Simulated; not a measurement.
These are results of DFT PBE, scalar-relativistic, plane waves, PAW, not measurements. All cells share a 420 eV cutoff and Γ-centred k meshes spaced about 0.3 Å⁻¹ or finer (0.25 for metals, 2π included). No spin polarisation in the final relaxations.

Temperature and zero-point effects are left out. All come from trial cells, and lower structures may exist.

Question: Which of these relaxed structures of Si5Ge2 is the lowest in energy?
A.

```
CELL_PARAMETERS angstrom
3.70793 0.00000 0.00000
0.00000 3.70793 0.00000
0.00000 0.00000 8.95153
ATOMIC_POSITIONS crystal
Si 0.50000 0.00000 0.70649
Si 0.00000 0.50000 0.70649
Si 0.50000 0.00000 0.98058
Si 0.00000 0.50000 0.98058
Si 0.00000 0.00000 0.17382
Ge 0.50000 0.00000 0.41296
Ge 0.00000 0.50000 0.41296
```

B.

```
CELL_PARAMETERS angstrom
3.28914 1.89899 4.36010
-3.28914 1.89899 4.36010
0.00000 -3.79797 4.36010
ATOMIC_POSITIONS crystal
Si 0.11433 0.11433 0.11433
Si 0.88567 0.88567 0.88567
Si 0.71964 0.00000 0.28036
Si 0.28036 0.71964 0.00000
Si 0.00000 0.28036 0.71964
Ge 0.69972 0.69972 0.69972
Ge 0.30028 0.30028 0.30028
```

Answer: B. It has space group R32 (No. 155); the next, A, with space group P4mm (No. 99), lies 191 meV/atom higher. Counting Si atoms around Ge (those within 1.25 times the shortest such distance or 1.15 times the sum of covalent radii), the lowest has Ge 4 and the next has Ge 3. Even the lowest lies +0.19 eV/atom against the elements.

With atoms moved at random, R32 came back. Without a clear test, and held by symmetry: P4mm. Some candidate types were left out of the draw beforehand, so a known form may be missing.

Time and hardware: 4 of the runs behind this (PBE cell relaxation; inputs of 7 atoms) took 81 s to 3.5 min of wall time each, on one thread of Intel Xeon at 2.5 GHz (Skylake/Cascade Lake). Launch command: `dft run input.yaml --threads 1 --pin off --max-ram 2560MiB --backend cpu --events-out ev --progress --plain --runs-dir out`. The hosts were shared, and the program was a development build.
